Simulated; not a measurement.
## Deformation potentials of KMgF3 (Pm-3m) by GW

Aim: how the gap of KMgF3 (Pm-3m) follows strain, by a semilocal functional, a hybrid and G0W0.

Program: an electronic-structure code. Level of theory: a semilocal functional, HSE06 and G0W0, plane waves, PAW. Results are calculated unless marked as measured.

Most raw output is cut from this account.

## Step 1: The structure

Symmetry: Pm-3m, No. 221, cubic system. The conventional cell has a = 3.986 Å, b = 3.986 Å, c = 3.986 Å, α = 90.00°, β = 90.00°, γ = 90.00°. K has 12 F at 2.82 Å nearest. Nearest to Mg lie 6 F at 1.99 Å. Nearest to F lie 2 Mg at 1.99 Å and 4 K at 2.82 Å. Farther neighbours and most contacts between anions are not listed.

The start is a cell from the Crystallography Open Database.

## Step 2: Unstrained: relaxing the ions

Gaps follow bond lengths, so the structure is brought to rest first.

This step: DFT, PBE, plane waves, PAW; PAW set soft_1.

input.yaml reads:

```yaml
crystal:
  lattice:
    - [3.9859, 0.0, 0.0]
    - [0.0, 3.9859, 0.0]
    - [0.0, 0.0, 3.9859]
  atoms:
    - { symbol: K, position: [0.5, 0.5, 0.5] }
    - { symbol: Mg, position: [0.0, 0.0, 0.0] }
    - { symbol: F, position: [0.5, 0.0, 0.0] }
    - { symbol: F, position: [0.0, 0.5, 0.0] }
    - { symbol: F, position: [0.0, 0.0, 0.5] }
kpoints:
  mp_grid: { grid: [6, 6, 6] }
hamiltonian:
  xc: pbe
  pseudopotentials: { kind: paw, paw: { folder: soft_1 } }
scf:
  occupations: { method: fermi_dirac, width: 0.02 }
relax:
  f_tol: 0.01
```

Launch:

```console
> dft run input.yaml --threads 3 --pin off --max-ram 92160MiB --backend cuda --events-out ev --progress --plain --runs-dir out --devices 1 --max-vram 13GiB
```

Elapsed: 4.6 s, on 1 × NVIDIA H100 80GB HBM3 (shared by 6 runs) with 3 threads of AMD EPYC 7R13 (Zen 3), shared host; peak memory 0.9 GiB.

The forces vanish from the start, and no atom moves.

## Step 3: Unstrained: PBE

input.yaml: that of step 2 with these lines changed.

```diff
@@ -13,2 +13,5 @@
   mp_grid: { grid: [6, 6, 6] }
+  band_path:
+    path: [[0.0, 0.0, 0.0], [0.0, 0.5, 0.0], [0.5, 0.5, 0.0], [0.5, 0.5, 0.5]]
+    npoints: 1
 hamiltonian:
@@ -18,3 +21,6 @@
   occupations: { method: fermi_dirac, width: 0.02 }
-relax:
-  f_tol: 0.01
+  n_extra_bands: 5
+output:
+  eigenvalues: true
+  forces: true
+  stress: true
```

It took 8.7 s on 1 × NVIDIA H100 80GB HBM3 (shared by 6 runs) with 3 threads; peak memory 0.93 GiB.

Numbers from this step:

- pressure: 3.830 GPa
- gap: 7.334 eV
- valence top at: R
- conduction bottom at: Γ
- least direct gap: 7.655 eV

The gap is indirect, with the least direct gap 0.32 eV higher.

## Step 4: Unstrained: G0W0

G0W0 replaces the xc potential by the self-energy, built once from these orbitals. Only a window of levels is corrected, while the sums run over the empty bands that the input names. This step takes PAW set soft_1 files.

This step: G0W0 on PBE, plane waves, PAW; PAW set soft_1.

input.yaml, the sections that differ from step 3:

```yaml
kpoints:
  mp_grid: { grid: [4, 4, 4] }
scf:
  occupations: { method: fixed }
gw:
  n_empty_bands: 238
  ecut_chi: 140
  qp_bands: [v2, c2]
  qp_kpoints: band_edges
  screening: { model: contour_deformation }
# crystal, hamiltonian: as in step 3
# output: removed
```

Elapsed: 18 s, on 1 × NVIDIA H100 80GB HBM3 (shared by 6 runs) with 3 threads; peak memory 1.1 GiB.

This step gave:

| Quantity | Value |
| --- | --- |
| bands summed | 258 |
| RPA ε∞ on this mesh (eigenvalues) | 2.011, 2.011, 2.011 |
| plane waves in the screening matrix | 251 |
| q-points in the mesh | 64 |
| G0W0 gap on the mesh | 11.22 eV |
| k of the valence top | -0.5, -0.5, -0.5 |
| k of the conduction bottom | 0, 0, 0 |
| starting gap on the mesh | 7.334 eV |
| Z at the valence top | 0.8101 |
| Z at the conduction bottom | 0.8906 |
| least direct G0W0 gap on the computed points | 11.55 eV |

The gap on the mesh goes from 7.33 eV to 11.22 eV, a correction of +3.88 eV. Between the two edge states, bare exchange in place of the xc potential would open the gap by 12.59 eV, and correlation takes back 8.71 eV.

## Step 5: Unstrained: HSE06

The screened hybrid is the usual rung above semilocal functionals: a quarter of exact exchange, cut off beyond a few ångström.

This step: DFT, HSE06, plane waves, PAW; PAW set soft_1.

input.yaml: that of step 4 with these lines changed.

```diff
@@ -13,4 +13,7 @@
   mp_grid: { grid: [4, 4, 4] }
+  band_path:
+    path: [[0.0, 0.0, 0.0], [0.0, 0.5, 0.0], [0.5, 0.5, 0.0], [0.5, 0.5, 0.5]]
+    npoints: 1
 hamiltonian:
-  xc: pbe
+  xc: hse06
   pseudopotentials: { kind: paw, paw: { folder: soft_1 } }
@@ -18,7 +21,4 @@
   occupations: { method: fixed }
-gw:
-  n_empty_bands: 238
-  ecut_chi: 140
-  qp_bands: [v2, c2]
-  qp_kpoints: band_edges
-  screening: { model: contour_deformation }
+  n_extra_bands: 5
+output:
+  eigenvalues: true
```

Wall time 19 s (1 × NVIDIA H100 80GB HBM3 (shared by 6 runs) with 3 threads); peak memory 1.1 GiB; 21 s of CPU time.

This step gave:

* gap: 9.575 eV
* valence top at: R
* conduction bottom at: Γ
* least direct gap: 9.879 eV
* exact-exchange fraction: 0.25

The gap stands +2.24 eV against PBE.

## Step 6: Hydrostatic +4.0 %: relaxing the ions

This step: DFT, PBE, plane waves, PAW; PAW set soft_1.

The cell differs from the one that the last finished run ended in (a 3.986 → 4.145 Å, b 3.986 → 4.145 Å, c 3.986 → 4.145 Å).

input.yaml reads:

```yaml
crystal:
  lattice:
    - [4.145336, 0.0, 0.0]
    - [0.0, 4.145336, 0.0]
    - [0.0, 0.0, 4.145336]
  atoms:
    - { symbol: K, position: [0.5, 0.5, 0.5] }
    - { symbol: Mg, position: [0.0, 0.0, 0.0] }
    - { symbol: F, position: [0.5, 0.0, 0.0] }
    - { symbol: F, position: [0.0, 0.5, 0.0] }
    - { symbol: F, position: [0.0, 0.0, 0.5] }
kpoints:
  mp_grid: { grid: [6, 6, 6] }
hamiltonian:
  xc: pbe
  pseudopotentials: { kind: paw, paw: { folder: soft_1 } }
scf:
  occupations: { method: fermi_dirac, width: 0.02 }
relax:
  f_tol: 0.01
```

The job ended after 6.5 s (1 × NVIDIA H100 80GB HBM3 (shared by 6 runs) with 3 threads; peak memory 0.9 GiB; 5.1 s of CPU time).

The forces vanish from the start, and no atom moves.

## Step 7: Hydrostatic +4.0 %: PBE

input.yaml, the sections that differ from step 6:

```yaml
kpoints:
  mp_grid: { grid: [6, 6, 6] }
  band_path:
    path: [[0.0, 0.0, 0.0], [0.0, 0.5, 0.0], [0.5, 0.5, 0.0], [0.5, 0.5, 0.5]]
    npoints: 1
scf:
  occupations: { method: fermi_dirac, width: 0.02 }
  n_extra_bands: 5
output:
  eigenvalues: true
  forces: true
  stress: true
  write_density: true
  write_potential: true
  elf: true
  volumetric_format: npy
# crystal, hamiltonian: as in step 6
# relax: removed
```

Run time: 12 s. Hardware: 1 × NVIDIA H100 80GB HBM3 (shared by 6 runs) with 3 threads; peak memory 0.92 GiB; 8.6 s of CPU time.

Numbers from this step:

* pressure: -3.773 GPa
* gap: 6.500 eV
* valence top at: R
* conduction bottom at: Γ
* least direct gap: 6.814 eV

The gap is indirect, with the least direct gap 0.31 eV higher.

## Step 8: Hydrostatic +4.0 %: G0W0

This step: G0W0 on PBE, plane waves, PAW; PAW set soft_1.

input.yaml, the sections that differ from step 7:

```yaml
kpoints:
  mp_grid: { grid: [4, 4, 4] }
scf:
  occupations: { method: fixed }
gw:
  n_empty_bands: 238
  ecut_chi: 140
  qp_bands: [v2, c2]
  qp_kpoints: band_edges
  screening: { model: contour_deformation }
# crystal, hamiltonian: as in step 7
# output: removed
```

The job ended after 22 s (1 × NVIDIA H100 80GB HBM3 (shared by 6 runs) with 3 threads; peak memory 1.2 GiB).

This step gave:

* bands summed: 258
* RPA ε∞ on this mesh (eigenvalues): 1.960, 1.960, 1.960
* plane waves in the screening matrix: 251
* G0W0 gap on the mesh: 10.30 eV
* k of the valence top: -0.5, -0.5, -0.5
* k of the conduction bottom: 0, 0, 0
* starting gap on the mesh: 6.500 eV
* least direct G0W0 gap on the computed points: 10.63 eV

The gap on the mesh goes from 6.50 eV to 10.30 eV, a correction of +3.80 eV. Between the two edge states, bare exchange in place of the xc potential would open the gap by 12.38 eV, and correlation takes back 8.58 eV.

## Step 9: Hydrostatic +4.0 %: HSE06

This step: DFT, HSE06, plane waves, PAW; PAW set soft_1.

input.yaml: that of step 8 with these lines changed.

```diff
@@ -13,4 +13,7 @@
   mp_grid: { grid: [4, 4, 4] }
+  band_path:
+    path: [[0.0, 0.0, 0.0], [0.0, 0.5, 0.0], [0.5, 0.5, 0.0], [0.5, 0.5, 0.5]]
+    npoints: 1
 hamiltonian:
-  xc: pbe
+  xc: hse06
   pseudopotentials: { kind: paw, paw: { folder: soft_1 } }
@@ -18,7 +21,8 @@
   occupations: { method: fixed }
-gw:
-  n_empty_bands: 238
-  ecut_chi: 140
-  qp_bands: [v2, c2]
-  qp_kpoints: band_edges
-  screening: { model: contour_deformation }
+  n_extra_bands: 5
+output:
+  eigenvalues: true
+  write_density: true
+  write_potential: true
+  elf: true
+  volumetric_format: npy
```

Run time: 18 s. Hardware: 1 × NVIDIA H100 80GB HBM3 (shared by 6 runs) with 3 threads; peak memory 1.1 GiB; 20 s of CPU time.

This step gave:

| Item | Value |
| --- | --- |
| gap | 8.690 eV |
| valence top at | R |
| conduction bottom at | Γ |
| least direct gap | 8.983 eV |

The gap stands +2.19 eV against PBE.

## Step 10: Hydrostatic -0.5 %: relaxing the ions

This step: DFT, PBE, plane waves, PAW; PAW set soft_1.

The cell differs from the one that the last finished run ended in (a 4.145 → 3.966 Å, b 4.145 → 3.966 Å, c 4.145 → 3.966 Å).

input.yaml reads:

```yaml
crystal:
  lattice:
    - [3.9659705, 0.0, 0.0]
    - [0.0, 3.9659705, 0.0]
    - [0.0, 0.0, 3.9659705]
  atoms:
    - { symbol: K, position: [0.5, 0.5, 0.5] }
    - { symbol: Mg, position: [0.0, 0.0, 0.0] }
    - { symbol: F, position: [0.5, 0.0, 0.0] }
    - { symbol: F, position: [0.0, 0.5, 0.0] }
    - { symbol: F, position: [0.0, 0.0, 0.5] }
kpoints:
  mp_grid: { grid: [6, 6, 6] }
hamiltonian:
  xc: pbe
  pseudopotentials: { kind: paw, paw: { folder: soft_1 } }
scf:
  occupations: { method: fermi_dirac, width: 0.02 }
relax:
  f_tol: 0.01
```

Run time: 5 s. Hardware: 1 × NVIDIA H100 80GB HBM3 (shared by 6 runs) with 3 threads; peak memory 0.9 GiB; 3.4 s of CPU time.

The forces vanish from the start, and no atom moves.

## Step 11: Hydrostatic -0.5 %: PBE

input.yaml: that of step 10 with these lines changed.

```diff
@@ -13,2 +13,5 @@
   mp_grid: { grid: [6, 6, 6] }
+  band_path:
+    path: [[0.0, 0.0, 0.0], [0.0, 0.5, 0.0], [0.5, 0.5, 0.0], [0.5, 0.5, 0.5]]
+    npoints: 1
 hamiltonian:
@@ -18,3 +21,6 @@
   occupations: { method: fermi_dirac, width: 0.02 }
-relax:
-  f_tol: 0.01
+  n_extra_bands: 5
+output:
+  eigenvalues: true
+  forces: true
+  stress: true
```

Wall time 8.4 s (1 × NVIDIA H100 80GB HBM3 (shared by 6 runs) with 3 threads); peak memory 0.91 GiB; 6.5 s of CPU time.

Numbers from this step:

| Item | Value |
| --- | --- |
| pressure | 5.112 GPa |
| gap | 7.449 eV |
| valence top at | R |
| conduction bottom at | Γ |
| least direct gap | 7.769 eV |

The gap is indirect, with the least direct gap 0.32 eV higher. The pressure of 5 GPa says that this functional would expand the cell; it is kept.

## Step 12: Hydrostatic -0.5 %: G0W0

This step: G0W0 on PBE, plane waves, PAW; PAW set soft_1.

input.yaml, the sections that differ from step 11:

```yaml
kpoints:
  mp_grid: { grid: [4, 4, 4] }
scf:
  occupations: { method: fixed }
gw:
  n_empty_bands: 238
  ecut_chi: 140
  qp_bands: [v2, c2]
  qp_kpoints: band_edges
  screening: { model: contour_deformation }
# crystal, hamiltonian: as in step 11
# output: removed
```

Elapsed: 18 s, on 1 × NVIDIA H100 80GB HBM3 (shared by 6 runs) with 3 threads; peak memory 1.2 GiB; 22 s of CPU time.

This step gave:

| Quantity | Value |
| --- | --- |
| bands summed | 258 |
| RPA ε∞ on this mesh (eigenvalues) | 2.018, 2.018, 2.018 |
| plane waves in the screening matrix | 251 |
| G0W0 gap on the mesh | 11.34 eV |
| k of the valence top | -0.5, -0.5, -0.5 |
| k of the conduction bottom | 0, 0, 0 |
| starting gap on the mesh | 7.449 eV |
| least direct G0W0 gap on the computed points | 11.68 eV |

The gap on the mesh goes from 7.45 eV to 11.34 eV, a correction of +3.89 eV. Between the two edge states, bare exchange in place of the xc potential would open the gap by 12.62 eV, and correlation takes back 8.73 eV.

## Step 13: Hydrostatic -0.5 %: HSE06

This step: DFT, HSE06, plane waves, PAW; PAW set soft_1.

input.yaml: that of step 12 with these lines changed.

```diff
@@ -13,4 +13,7 @@
   mp_grid: { grid: [4, 4, 4] }
+  band_path:
+    path: [[0.0, 0.0, 0.0], [0.0, 0.5, 0.0], [0.5, 0.5, 0.0], [0.5, 0.5, 0.5]]
+    npoints: 1
 hamiltonian:
-  xc: pbe
+  xc: hse06
   pseudopotentials: { kind: paw, paw: { folder: soft_1 } }
@@ -18,7 +21,4 @@
   occupations: { method: fixed }
-gw:
-  n_empty_bands: 238
-  ecut_chi: 140
-  qp_bands: [v2, c2]
-  qp_kpoints: band_edges
-  screening: { model: contour_deformation }
+  n_extra_bands: 5
+output:
+  eigenvalues: true
```

Elapsed: 19 s, on 1 × NVIDIA H100 80GB HBM3 (shared by 6 runs) with 3 threads; peak memory 1.1 GiB.

This step gave:

```yaml
gap: 9.697 eV
valence_top_at: R
conduction_bottom_at: Γ
least_direct_gap: 10.00 eV
```

The gap stands +2.25 eV against PBE.

## Step 14: Uniaxial along z +4.0 %: relaxing the ions

This step: DFT, PBE, plane waves, PAW; PAW set soft_1.

The cell differs from the one that the last finished run ended in (a 3.966 → 3.986 Å, b 3.966 → 3.986 Å, c 3.966 → 4.145 Å).

input.yaml reads:

```yaml
crystal:
  lattice:
    - [3.9859, 0.0, 0.0]
    - [0.0, 3.9859, 0.0]
    - [0.0, 0.0, 4.145336]
  atoms:
    - { symbol: K, position: [0.5, 0.5, 0.5] }
    - { symbol: Mg, position: [0.0, 0.0, 0.0] }
    - { symbol: F, position: [0.5, 0.0, 0.0] }
    - { symbol: F, position: [0.0, 0.5, 0.0] }
    - { symbol: F, position: [0.0, 0.0, 0.5] }
kpoints:
  mp_grid: { grid: [6, 6, 6] }
hamiltonian:
  xc: pbe
  pseudopotentials: { kind: paw, paw: { folder: soft_1 } }
scf:
  occupations: { method: fermi_dirac, width: 0.02 }
relax:
  f_tol: 0.01
```

Wall time 7.4 s (1 × NVIDIA H100 80GB HBM3 (shared by 6 runs) with 3 threads); peak memory 0.9 GiB; 5.7 s of CPU time.

The forces vanish from the start, and no atom moves.

## Step 15: Uniaxial along z +4.0 %: PBE

input.yaml: that of step 14 with these lines changed.

```diff
@@ -13,2 +13,5 @@
   mp_grid: { grid: [6, 6, 6] }
+  band_path:
+    path: [[0.0, 0.0, 0.0], [0.0, 0.5, 0.0], [0.5, 0.5, 0.0], [0.5, 0.5, 0.5]]
+    npoints: 1
 hamiltonian:
@@ -18,3 +21,6 @@
   occupations: { method: fermi_dirac, width: 0.02 }
-relax:
-  f_tol: 0.01
+  n_extra_bands: 5
+output:
+  eigenvalues: true
+  forces: true
+  stress: true
```

Run time: 9.8 s. Hardware: 1 × NVIDIA H100 80GB HBM3 (shared by 6 runs) with 3 threads; peak memory 0.91 GiB; 11 s of CPU time.

This step gave:

* pressure: 1.007 GPa
* gap: 7.023 eV
* valence top at: R
* conduction bottom at: Γ
* least direct gap: 7.354 eV

The gap is indirect, with the least direct gap 0.33 eV higher.

## Step 16: Uniaxial along z +4.0 %: G0W0

This step: G0W0 on PBE, plane waves, PAW; PAW set soft_1.

input.yaml, the sections that differ from step 15:

```yaml
kpoints:
  mp_grid: { grid: [4, 4, 4] }
scf:
  occupations: { method: fixed }
gw:
  n_empty_bands: 238
  ecut_chi: 140
  qp_bands: [v2, c2]
  qp_kpoints: band_edges
  screening: { model: contour_deformation }
# crystal, hamiltonian: as in step 15
# output: removed
```

Wall time 22 s (1 × NVIDIA H100 80GB HBM3 (shared by 6 runs) with 3 threads); peak memory 1.3 GiB; 37 s of CPU time.

Numbers from this step:

| Quantity | Value |
| --- | --- |
| bands summed | 258 |
| RPA ε∞ on this mesh (eigenvalues) | 1.990, 1.990, 2.000 |
| plane waves in the screening matrix | 251 |
| G0W0 gap on the mesh | 10.89 eV |
| k of the valence top | -0.5, -0.5, -0.5 |
| k of the conduction bottom | 0, 0, 0 |
| starting gap on the mesh | 7.023 eV |
| least direct G0W0 gap on the computed points | 11.22 eV |

The gap on the mesh goes from 7.02 eV to 10.89 eV, a correction of +3.86 eV. Between the two edge states, bare exchange in place of the xc potential would open the gap by 12.53 eV, and correlation takes back 8.66 eV.

## Step 17: Uniaxial along z +4.0 %: HSE06

This step: DFT, HSE06, plane waves, PAW; PAW set soft_1.

input.yaml: that of step 16 with these lines changed.

```diff
@@ -13,4 +13,7 @@
   mp_grid: { grid: [4, 4, 4] }
+  band_path:
+    path: [[0.0, 0.0, 0.0], [0.0, 0.5, 0.0], [0.5, 0.5, 0.0], [0.5, 0.5, 0.5]]
+    npoints: 1
 hamiltonian:
-  xc: pbe
+  xc: hse06
   pseudopotentials: { kind: paw, paw: { folder: soft_1 } }
@@ -18,7 +21,4 @@
   occupations: { method: fixed }
-gw:
-  n_empty_bands: 238
-  ecut_chi: 140
-  qp_bands: [v2, c2]
-  qp_kpoints: band_edges
-  screening: { model: contour_deformation }
+  n_extra_bands: 5
+output:
+  eigenvalues: true
```

It took 22 s on 1 × NVIDIA H100 80GB HBM3 (shared by 6 runs) with 3 threads; peak memory 1.1 GiB; 19 s of CPU time.

This step gave:

```yaml
gap: 9.250 eV
valence_top_at: R
conduction_bottom_at: Γ
least_direct_gap: 9.552 eV
```

The gap stands +2.23 eV against PBE.

## Step 18: Biaxial in xy -3.0 %: relaxing the ions

This step: DFT, PBE, plane waves, PAW; PAW set soft_1.

The cell differs from the one that the last finished run ended in (a 3.986 → 3.866 Å, b 3.986 → 3.866 Å, c 4.145 → 3.986 Å).

input.yaml reads:

```yaml
crystal:
  lattice:
    - [3.866323, 0.0, 0.0]
    - [0.0, 3.866323, 0.0]
    - [0.0, 0.0, 3.9859]
  atoms:
    - { symbol: K, position: [0.5, 0.5, 0.5] }
    - { symbol: Mg, position: [0.0, 0.0, 0.0] }
    - { symbol: F, position: [0.5, 0.0, 0.0] }
    - { symbol: F, position: [0.0, 0.5, 0.0] }
    - { symbol: F, position: [0.0, 0.0, 0.5] }
kpoints:
  mp_grid: { grid: [6, 6, 6] }
hamiltonian:
  xc: pbe
  pseudopotentials: { kind: paw, paw: { folder: soft_1 } }
scf:
  occupations: { method: fermi_dirac, width: 0.02 }
relax:
  f_tol: 0.01
```

Run time: 3.6 s. Hardware: 1 × NVIDIA H100 80GB HBM3 (shared by 6 runs) with 3 threads; peak memory 0.91 GiB.

The forces vanish from the start, and no atom moves.

[end of part 1 of 2]

[Paths, hosts, dates, memory and timing lines, banners, echoed tables and standing remarks are left out of the program output.]

[Logs are printed without paths, hosts, clocks, repeated set-up lines and the standing remarks that a program may print on its own settings, such as how far it seeks lower states.]

[Runs of the session that timed out or met a known fault of the program may be left out.]

[Cells called generated may have been cut or substituted from an entry of the Crystallography Open Database or the Materials Project.]

[Hosts, paths, dates, database ids (printed as entryN), source tags and the programs' standing remarks are cut or masked in the printed files.]
